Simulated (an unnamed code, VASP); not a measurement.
**PbS: VASP beside the unnamed code**

```xyz
4
Lattice="-4.2027 0.0000 0.0000 0.0000 -4.2027 0.0000 0.0000 0.0000 5.8282" Properties=species:S:1:pos:R:3 pbc="T T T"
Pb   -4.2027   -4.2027    0.0000
Pb   -2.1014   -2.1014    2.9141
S    -2.1014   -2.1014    5.8282
S     0.0000    0.0000    2.9141
```

The cell was built by a generator and isn't the measured one.

Alike in both runs: functional LDA; k mesh 8 × 8 × 6; occupations gaussian, width 0.01 eV; no spin polarisation.

The unnamed code relaxed the structure, and its values are those at the end. VASP's run is a single point on that final structure, the one shown.

|  | VASP | unnamed code |
| --- | --- | --- |
| version | VASP 6.6.1 | unnamed code |
| potentials or method | VASP PAW LDA potentials, release 64 (Pb_d, S) | scalar-relativistic, plane waves, PAW |
| plane-wave cutoff (eV) | 520 | 420 |
| valence electrons in the cell | 40 | 40 |

|  | VASP | unnamed code | unnamed code less VASP |
| --- | --- | --- | --- |
| gap on the k mesh at the Fermi level (eV) | 0.15 | 0.17 | +0.024 |
| least direct gap on the mesh (eV) | 0.15 | 0.17 | +0.024 |
| pressure (GPa) | -1.7 | -1.8 | -0.06 |

Caveats: spin-orbit coupling is left out, which as a rule narrows the gap of such compounds by several tenths of an eV. A k mesh can miss the band edges.

Time and hardware:

|  | VASP | unnamed code |
| --- | --- | --- |
| wall time | not given | 11 s |
| run on | 1 core | 4 threads |
| processor | AMD EPYC 9R45 (Zen 5) | Intel Xeon at 2.7 GHz |
| launch command | `mpirun -np 1 vasp_std > vasp.out` | `dft run input.yaml --threads 4 --pin off --max-ram 8192MiB --backend cpu --events-out ev --progress --plain --runs-dir out` |

Each run was timed once on a shared host, so it is rough. The unnamed code's time covers its whole relaxation, of 5 steps. The unnamed code was a development build. These times show the scale of the cost.
